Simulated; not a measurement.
## Band table of CsH

```yaml
crystal:
  lattice:
    - [0.00000, 2.89649, 2.89649]
    - [2.89649, 0.00000, 2.89649]
    - [2.89649, 2.89649, 0.00000]
  atoms:
    - { symbol: Cs, position: [0.00000, 0.00000, 0.00000] }
    - { symbol: H, position: [0.50000, 0.50000, 0.50000] }
```

The base volume is that of a database entry, with shape and atoms relaxed on PAW files at held volume, so it needn't be at zero pressure; the structure needn't be the stable phase, at rest or compressed.

Computed with an electronic-structure code; functional PBEsol, scalar-relativistic. Settings: a Γ-centred 8×8×8 k mesh, Fermi–Dirac smearing of 0.03 eV, no spin polarisation. Methods: LAPW: all electrons, basis error target 1 meV/atom.

This run: volume at 0.75 of the series' base cell.

Spin–orbit coupling is left out, which matters for the heavy atoms.

Path points, in fractions of the reciprocal vectors: Γ (0.000, 0.000, 0.000), X (0.500, 0.000, 0.500), U (0.625, 0.250, 0.625), K (0.375, 0.375, 0.750), L (0.500, 0.500, 0.500), W (0.500, 0.250, 0.750). The distance column jumps between branches of the path. Levels in eV from the valence-band top; bands 10 to 16, counted from the lowest band of the run. The gap is 1.62 eV, the pressure 3.52 GPa.

```
# k(1/Å) point b10 b11 b12 b13 b14 b15 b16
0.000 Γ -21.81 -7.79 -7.79 -7.79 -2.44 4.95 4.95
0.181 - -21.79 -7.95 -7.83 -7.83 -2.20 4.56 5.09
0.362 - -21.73 -8.33 -7.95 -7.95 -1.71 3.84 4.75
0.542 - -21.66 -8.74 -8.10 -8.10 -1.47 3.17 4.41
0.723 - -21.58 -9.06 -8.24 -8.24 -1.70 2.66 5.07
0.904 - -21.52 -9.26 -8.34 -8.34 -2.06 2.34 6.15
1.085 X -21.50 -9.33 -8.38 -8.38 -2.21 2.23 6.72
1.149 - -21.50 -9.32 -8.40 -8.37 -2.18 2.26 6.66
1.212 - -21.50 -9.30 -8.45 -8.36 -2.11 2.35 6.47
1.276 - -21.50 -9.26 -8.53 -8.34 -2.00 2.48 6.21
1.340 - -21.50 -9.22 -8.64 -8.32 -1.86 2.64 5.91
1.404 - -21.50 -9.16 -8.75 -8.29 -1.69 2.81 5.59
1.468 U -21.50 -9.09 -8.86 -8.25 -1.51 2.95 5.28
2.132 K -21.50 -9.09 -8.86 -8.25 -1.51 2.95 5.28
2.324 - -21.52 -9.12 -8.83 -8.12 -0.97 3.01 4.46
2.516 - -21.57 -9.16 -8.52 -7.99 -0.69 2.91 3.94
2.707 - -21.65 -8.93 -8.22 -7.89 -0.93 3.33 3.79
2.899 - -21.73 -8.49 -7.99 -7.83 -1.54 4.04 4.27
3.091 - -21.79 -8.01 -7.84 -7.80 -2.17 4.58 5.00
3.283 Γ -21.81 -7.79 -7.79 -7.79 -2.44 4.95 4.95
3.439 - -21.80 -7.95 -7.80 -7.80 -2.25 4.67 5.03
3.596 - -21.75 -8.35 -7.84 -7.84 -1.78 4.00 5.14
3.752 - -21.69 -8.82 -7.89 -7.89 -1.20 3.21 5.00
3.909 - -21.63 -9.24 -7.94 -7.94 -0.65 2.46 4.69
4.065 - -21.59 -9.52 -7.97 -7.97 -0.20 1.87 4.46
4.222 L -21.57 -9.62 -7.99 -7.99 0.00 1.62 4.38
4.350 - -21.57 -9.59 -8.05 -8.00 -0.13 1.77 4.45
4.478 - -21.55 -9.50 -8.24 -8.06 -0.44 2.16 4.53
4.605 - -21.53 -9.36 -8.47 -8.15 -0.80 2.69 4.46
4.733 - -21.51 -9.18 -8.69 -8.28 -1.11 3.25 4.28
4.861 - -21.50 -9.00 -8.84 -8.43 -1.32 3.78 4.13
4.989 W -21.49 -8.89 -8.89 -8.53 -1.39 4.07 4.07
5.079 - -21.49 -9.01 -8.77 -8.52 -1.45 3.56 4.62
5.170 - -21.50 -9.12 -8.65 -8.49 -1.62 3.11 5.19
5.260 - -21.50 -9.20 -8.54 -8.45 -1.83 2.74 5.74
5.350 - -21.50 -9.27 -8.45 -8.42 -2.02 2.46 6.23
5.441 - -21.50 -9.31 -8.40 -8.39 -2.16 2.29 6.59
5.531 X -21.50 -9.33 -8.38 -8.38 -2.21 2.23 6.72
```

Cost: the run behind this (2 atoms in its input) took 2 s (wall time) on one thread of AMD EPYC 9R45 (Zen 5), with a peak memory of 0.25 GiB. The command was `dft run input.yaml --threads 1 --pin off --max-ram 2048MiB --backend cpu --events-out ev --progress --plain --runs-dir out`. The host was shared, so the time is rough. The program was a development build.
